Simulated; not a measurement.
Cu Kα1 powder pattern (kinematic, no thermal factors).
2θ (°) (relative intensity): 23.82 (2), 26.39 (100), 30.37 (7), 30.66 (15), 40.10 (2), 43.70 (36), 43.91 (19), 46.67 (2), 51.58 (13), 51.96 (29), 54.33 (6), 63.18 (2), 63.85 (6), 66.01 (1), 70.01 (10), 70.33 (6), 71.86 (2), 72.33 (2), 72.48 (2), 74.97 (1), 79.45 (1), 80.12 (4), 80.57 (11), 85.84 (2), 86.44 (3), 86.73 (6)

The pattern is computed from a structure relaxed with DFT PBE, scalar-relativistic, plane waves, PAW. No spin polarisation. Its elements are Cd, S, Zn.

Question: Give the structure.

Answer: ZnCd₅S₆.
Space group P-4m2 (No. 115). a = 4.120 Å, b = 4.120 Å, c = 17.646 Å, α = 90.00°, β = 90.00°, γ = 90.00°
```csv
atom,site,symmetry,x,y,z
Zn,1c,-4m2,0.5000,0.5000,0.5000
Cd,1a,-4m2,0.0000,0.0000,0.0000
Cd,2f,2mm.,0.5000,0.5000,0.1718
Cd,2e,2mm.,0.0000,0.0000,0.3437
S,2g,2mm.,0.5000,0.0000,0.2577
S,2g,2mm.,0.0000,0.5000,0.4299
S,2g,2mm.,0.5000,0.0000,0.9141
```

A pattern alone doesn't exclude other cells with like lines; this is the one computed.

It was reached by relaxing an invented guess, and it needn't be the stable form of this composition.

Wall time of the runs with 12 atoms in the input, where recorded: PBE cell relaxation, 5.8 min; PBE single point, 9.7 min. They ran on one thread of Arm Neoverse V2. This isn't a like-for-like benchmark. The hosts were shared, so the times are rough. The program was a development build.
